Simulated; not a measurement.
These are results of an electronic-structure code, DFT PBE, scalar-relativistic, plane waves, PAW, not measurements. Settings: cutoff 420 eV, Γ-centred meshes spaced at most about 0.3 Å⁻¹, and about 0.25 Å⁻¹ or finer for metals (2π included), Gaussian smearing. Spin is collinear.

All energies are static (0 K, no zero-point motion).

Two forms of BaO₃ were relaxed alike.

A. (parallel moments up to 1.3 μB)

```yaml
crystal:
  lattice:
    - [4.00163, 0.00000, 0.00000]
    - [0.00000, 4.00163, 0.00000]
    - [0.00000, 0.00000, 4.00163]
  atoms:
    - { symbol: Ba, position: [0.50000, 0.50000, 0.50000] }
    - { symbol: O, position: [0.00000, 0.50000, 0.00000] }
    - { symbol: O, position: [0.50000, 0.00000, 0.00000] }
    - { symbol: O, position: [0.00000, 0.00000, 0.50000] }
```

B. (parallel moments up to 1.3 μB)

```yaml
crystal:
  lattice:
    - [0.00000, 3.15058, 3.15058]
    - [3.15058, 0.00000, 3.15058]
    - [3.15058, 3.15058, 0.00000]
  atoms:
    - { symbol: Ba, position: [0.50000, 0.50000, 0.50000] }
    - { symbol: O, position: [0.25000, 0.25000, 0.25000] }
    - { symbol: O, position: [0.75000, 0.75000, 0.75000] }
    - { symbol: O, position: [0.00000, 0.00000, 0.00000] }
```

Question: Which would you expect to be lower, and how large is the difference?

Answer: B is lower, by 64 meV/atom. A has space group Pm-3m (No. 221), 16.0 Å³/atom and no gap on its mesh; B has the BiF3 (D0_3) type, space group Fm-3m (No. 225), 15.6 Å³/atom and no gap. Counting O atoms around Ba (those within 1.25 times the shortest such distance or 1.15 times the sum of covalent radii; a plus sign parts nearer from farther groups), A has Ba 12 and B has Ba 8+6. Both come from invented guesses. The lowest form computed isn't among them: it has space group Cmmm (No. 65), 22.0 Å³/atom and lies 0.50 eV/atom below the best shown.

Another magnetic order may lie lower. Cells relaxed within their symmetry can be saddle points. Some candidate types were left out of the draw beforehand, so a known form may be missing.
